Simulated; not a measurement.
## Relaxing cobalt (simple cubic)

Theory: DFT, r2SCAN, plane waves (500 eV) with PAW, scalar-relativistic. (PAW data from PBE, frozen cores regenerated.)

k-point mesh 14×14×14, Fermi-Dirac smearing 0.1 eV, no spin polarisation. Cell and atoms relax.

Starting structure:

```yaml
crystal:
  lattice:
    - [2.286848805, 0.0, 0.0]
    - [0.0, 2.286848805, 0.0]
    - [0.0, 0.0, 2.286848805]
  atoms:
    - { symbol: Co, position: [0.0, 0.0, 0.0] }
hamiltonian:
  xc: r2scan
  pseudopotentials:
    kind: paw
    paw:
      Co: "pseudopotentials/Co.paw"
basis:
  ecutwfc: 500
  fft_grid_basis: typed
kpoints:
  mp_grid: { grid: [14, 14, 14], shift: [0, 0, 0] }
magnetization:
  spin_polarized: false
scf:
  occupations: { method: fermi_dirac, width: 0.1 }
relax:
  max_steps: 60
  f_tol: 0.01
  cell: {}
output:
  write_density: true
  write_potential: true
  elf: true
  volumetric_format: npy
```

Problem. The pressure at the start is -8.4 GPa. By how much does the volume change?

Solution. From 11.96 to 11.42 Å³ per atom, -4.5 %. The final cell has a = 2.252 Å.

Problem. How much energy does the relaxation gain?

Solution. 14.7 meV per atom.

Path of the relaxation (the plane waves are chosen anew near the end, which can shift the energy a little):

```csv
step,E − E(final) (meV/atom),V (Å³/atom),P (GPa),max force (eV/Å)
0,14.71,11.959,-8.43,0.000
1,3.10,11.676,-4.22,0.000
2,-0.52,11.405,0.39,0.000
3,-0.53,11.428,-0.01,0.000
4,-0.01,11.428,-0.07,0.000
5,-0.01,11.424,0.00,0.000
6,0.00,11.424,0.00,0.000
```

Spin polarisation is off here; a magnetic state may lie lower.

Timing: the r2SCAN relaxation behind this took 31 s on one thread of Intel Xeon Platinum 8259CL (Skylake/Cascade Lake). Launch command: `dft run input.yaml --threads 1 --pin off --max-ram 3584MiB --backend cpu --events-out ev --progress --plain --runs-dir out`. The host was shared, so the time is rough. The program was a development build.
